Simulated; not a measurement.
Method: DFT PBE, scalar-relativistic, plane waves, PAW. All cells share a 420 eV cutoff and Γ-centred k meshes spaced at most about 0.3 Å⁻¹ (about 0.25 or finer for metals, 2π included). No spin polarisation.

Temperature and zero-point effects are left out.

Question: Which of these relaxed structures of LiAg is the lowest in energy?
A.

```
CELL_PARAMETERS angstrom
2.93239 0.00000 0.00000
-1.46620 2.53953 0.00000
0.00000 0.00000 4.47916
ATOMIC_POSITIONS crystal
Li 0.66667 0.33333 0.00000
Ag 0.33333 0.66667 0.50000
```

B.

```
CELL_PARAMETERS angstrom
0.00000 3.23362 3.23362
3.23362 0.00000 3.23362
3.23362 3.23362 0.00000
ATOMIC_POSITIONS crystal
Li 0.00000 0.00000 0.00000
Li 0.25000 0.25000 0.25000
Ag 0.50000 0.50000 0.50000
Ag 0.75000 0.75000 0.75000
```

C.

```
CELL_PARAMETERS angstrom
2.86048 0.00000 0.00000
-1.43024 2.47725 0.00000
0.00000 0.00000 5.11320
ATOMIC_POSITIONS crystal
Li 0.00000 0.00000 0.00000
Ag 0.00000 0.00000 0.50000
```

Answer: B. The next of these, A, lies 34 meV/atom higher. Forms: B NaTl (B32) type, Fd-3m; A P-6m2; C P6/mmm. Counting all near atoms (those within 1.25 times the shortest distance at each site; a plus sign parts nearer from farther groups): B has Li 8+6, Ag 8+6; A has Li 12, Ag 12; C has Li 2+6, Ag 2+6. All come from invented guesses. The lowest form computed isn't among them: it has the caesium chloride type, space group Pm-3m (No. 221), 16.0 Å³/atom, is reached from a cell as deposited in COD and lies 28 meV/atom below the best shown.

Cells relaxed within their symmetry can be saddle points. Some structure types and database cells were kept out of the candidates from the start, so a known form may be missing.
